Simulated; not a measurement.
Zincblende CsCl (r2SCAN geometry), in the program:

```
CELL_PARAMETERS angstrom
0.00000 3.90564 3.90564
3.90564 0.00000 3.90564
3.90564 3.90564 0.00000
ATOMIC_POSITIONS crystal
Cs 0.00000 0.00000 0.00000
Cl 0.25000 0.25000 0.25000
```

G0W0@PBE with 653 empty bands, a screening cutoff of 180 eV and a 4×4×4 mesh (PAW, contour deformation) gives 7.140 eV over the mesh points, from a PBE gap of 4.331 eV; it sums over 661 bands with 645 plane waves in the screening and a wave cutoff of 420 eV. No extrapolation in bands, cutoff or mesh was made for G0W0. (Calculated; spin-unpolarised; the phase may be known or hypothetical.)

**Question.** Estimate the gap with frequency model Godby-Needs pole.

**Answer.** 7.088 eV (-0.052 eV), from a Kohn-Sham gap of 4.331 eV.

**Question.** Estimate the gap with starting point PBE0.

**Answer.** 7.929 eV (+0.789 eV), from a Kohn-Sham gap of 6.256 eV.

**Question.** Estimate the gap with mesh 6×6×6, empty bands 193, screening cutoff 80 eV.

**Answer.** 6.871 eV (-0.269 eV), from a Kohn-Sham gap of 4.332 eV.

**Question.** Estimate the gap with empty bands 1267, screening cutoff 260 eV.

**Answer.** 7.224 eV (+0.084 eV), from a Kohn-Sham gap of 4.331 eV.

Spin-orbit coupling is left out.

Cost: 5 timed runs behind this (inputs of 2 atoms) needed 35 to 65 s of wall time each (median 57 s), on one NVIDIA H100 GPU, with 2 threads of AMD EPYC 7R13 (Zen 3). The hosts were shared with other jobs. The program was a development build.
